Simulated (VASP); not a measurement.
## From VASP inputs to the unnamed code: ZnSiP₂ (distorted II-IV-V2 ordering on zincblende lattice)

INCAR

```
PREC = Accurate
NBANDS = 21
LWAVE = .FALSE.
ISIF = 2
NELM = 120
LCHARG = .FALSE.
LASPH = .TRUE.
SIGMA = 0.02
NSW = 0
IBRION = -1
GGA = PE
EDIFF = 1E-7
LREAL = .FALSE.
ISMEAR = -1
ENCUT = 520
```

KPOINTS

```
KPOINTS created by Atomic Simulation Environment
0
Gamma
6 6 6
0 0 0
```

POSCAR

```
Zn Si P
 1.0000000000000000
     1.9458000000000000    1.0916999999999999    6.2234999999999996
    -1.8286000000000000    1.1356999999999999    6.1797000000000004
     0.0967000000000000   -2.3039999999999998    6.2152000000000003
 Zn  Si  P
   1   1   2
Cartesian
  0.0570971200000000 -2.2439193899999998  6.4894017100000001
  0.0004165800000000 -0.0325133000000001  9.1391644999999997
  0.1896180300000000  0.0075238400000000  7.1139550600000003
  0.1074838000000000 -0.1107488099999998 16.4907756100000000
```

VASP ran with the recommended PBE PAW datasets (26 valence electrons in the cell).

**Question.** Translate these files to an unnamed-code input.

**Answer.** 

```yaml
crystal:
  lattice:
    - [1.9458, 1.0917, 6.2235]
    - [-1.8286, 1.1357, 6.1797]
    - [0.0967, -2.304, 6.2152]
  atoms:
    - { symbol: Zn, position: [0.0125, 0.0348, 0.997] }
    - { symbol: Si, position: [0.4638, 0.5192, 0.4898] }
    - { symbol: P, position: [0.4163, 0.3589, 0.3709] }
    - { symbol: P, position: [0.8575, 0.9012, 0.8986] }
kpoints:
  mp_grid: { grid: [6, 6, 6] }
hamiltonian:
  xc: pbe
scf:
  occupations: { method: fermi_dirac, width: 0.02 }
  n_extra_bands: 5
output:
  forces: true
  stress: true
  eigenvalues: true
```

Other inputs would serve too.

```csv
,VASP,unnamed code
gap between bands v and c on the k mesh,0.08 eV,0.08 eV
least direct gap on the k mesh,0.32 eV,0.31 eV
pressure,1.4 GPa,1.4 GPa
largest force,4.18 eV/Å,4.21 eV/Å
```

Datasets and cutoffs are each program's own. VASP's cell holds 26 valence electrons and the unnamed code's 26. The unnamed code's stress includes a Pulay correction; VASP's doesn't.

The PBE single point behind this (4 atoms in its input) took 9.2 min on one MPI rank of Intel Xeon Platinum 8488C. The command was `mpirun -np 1 vasp_std`. The host was shared with other jobs, which can slow a run.
